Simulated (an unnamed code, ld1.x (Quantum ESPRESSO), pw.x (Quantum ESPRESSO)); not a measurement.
**Equation-of-state test of one TM potential (rhenium (Re))**

ld1.x (Quantum ESPRESSO) 7.5 input, shortened:

```
&input
   title='Re', zed=75., rel=1, dft='PBE', iswitch=3,
   config='[Xe] 4f14 5d4 5f-2 6s0 6p0'
 /
 &inputp
   pseudotype=2, tm=.true., lloc=1,
   nlcc=.false.
 /
4
6S  1  0   0.00   0.00  1.85  1.85  0.0
5D  3  2   4.00   0.00  2.10  2.10  0.0
5F  4  3  -2.00   0.05  2.30  2.30  0.0
6P  2  1   0.00   0.00  2.45  2.45  0.0
 &test
   configts(1)='5d4 6s0 6p0'
 /
```

Crystal test: diamond Re in pw.x 7.5, no spin, 8³ k-points, Fermi–Dirac smearing 0.01 Ry, cutoffs 50/200 Ry. The lattice is a test structure that the element need not adopt, and mesh and smearing are coarse.

pw.x input:

```
&control
  calculation='scf', prefix='x', pseudo_dir='./', outdir='./tmp', tstress=.true., disk_io='none'
/
&system
  ibrav=0, nat=2, ntyp=1, ecutwfc=50, ecutrho=200, nbnd=15,
  occupations='smearing', smearing='fd', degauss=0.01
/
&electrons
  conv_thr=1e-09, mixing_beta=0.4, electron_maxstep=70
/
ATOMIC_SPECIES
Re 1.0 Re.UPF
CELL_PARAMETERS angstrom
  0.00000000 2.82665864 2.82665864
  2.82665864 0.00000000 2.82665864
  2.82665864 2.82665864 0.00000000
ATOMIC_POSITIONS crystal
Re 0.0000 0.0000 0.0000
Re 0.2500 0.2500 0.2500
K_POINTS automatic
8 8 8 0 0 0
```

```bash
pw.x < Re.scf.in > Re.scf.out
```

Question: How does the run end?

Answer: It converges; the pressure is -6.29 GPa against -0.13 GPa from all-electron LAPW. The largest radius (2.45 bohr) exceeds half the bond length (2.31 bohr), so the spheres overlap, which is one possible source of error among others. This is a poor potential for the solid. Note: ghost state, extra bound levels that the all-electron valence spectrum of the same l lacks: s at -26.3 eV. A true bound ghost makes a file unfit for plane-wave use. Atomic configuration tests: 4 of 7 tests not solved or not reliable. The log shows:

```
     scf convergence threshold =      1.0E-09
     Exchange-correlation= PBE
     number of k points=    29  Fermi-Dirac smearing, width (Ry)=  0.0100
     iteration #  1     ecut=    50.00 Ry     beta= 0.40
     total energy              =     -43.98549661 Ry
     estimated scf accuracy    <       5.88946340 Ry
     iteration #  2     ecut=    50.00 Ry     beta= 0.40
     total energy              =     -44.30781778 Ry
     estimated scf accuracy    <       0.47878385 Ry
     iteration #  3     ecut=    50.00 Ry     beta= 0.40
     total energy              =     -44.37185067 Ry
     estimated scf accuracy    <       0.02456210 Ry
     iteration #  4     ecut=    50.00 Ry     beta= 0.40
     total energy              =     -44.37340929 Ry
     estimated scf accuracy    <       0.00111917 Ry
     [... 2 iterations left out ...]
     iteration #  7     ecut=    50.00 Ry     beta= 0.40
     total energy              =     -44.37361083 Ry
     estimated scf accuracy    <       0.00000006 Ry
     iteration #  8     ecut=    50.00 Ry     beta= 0.40
     total energy              =     -44.37361087 Ry
     estimated scf accuracy    <       0.00000002 Ry
     iteration #  9     ecut=    50.00 Ry     beta= 0.40
     total energy              =     -44.37361087 Ry
     estimated scf accuracy    <          1.9E-09 Ry
     iteration # 10     ecut=    50.00 Ry     beta= 0.40
     the Fermi energy is     9.3251 ev
!    total energy              =     -44.37361087 Ry
     estimated scf accuracy    <          2.0E-11 Ry
     smearing contrib. (-TS)   =      -0.00554062 Ry
     The total energy is F=E-TS. E is the sum of the following terms:
     one-electron contribution =      10.09067748 Ry
     hartree contribution      =       4.95744613 Ry
     xc contribution           =     -10.00167821 Ry
     ewald contribution        =     -49.41451566 Ry
     convergence has been achieved in  10 iterations
          total   stress  (Ry/bohr**3)                   (kbar)     P=      -62.89
     Message from routine punch:
     Nothing written, as per user request (disk_io='none')
```

Cost: one of the runs behind this needed 3.7 s on one thread of Arm Neoverse V1. The machine was shared, so the time is rough.
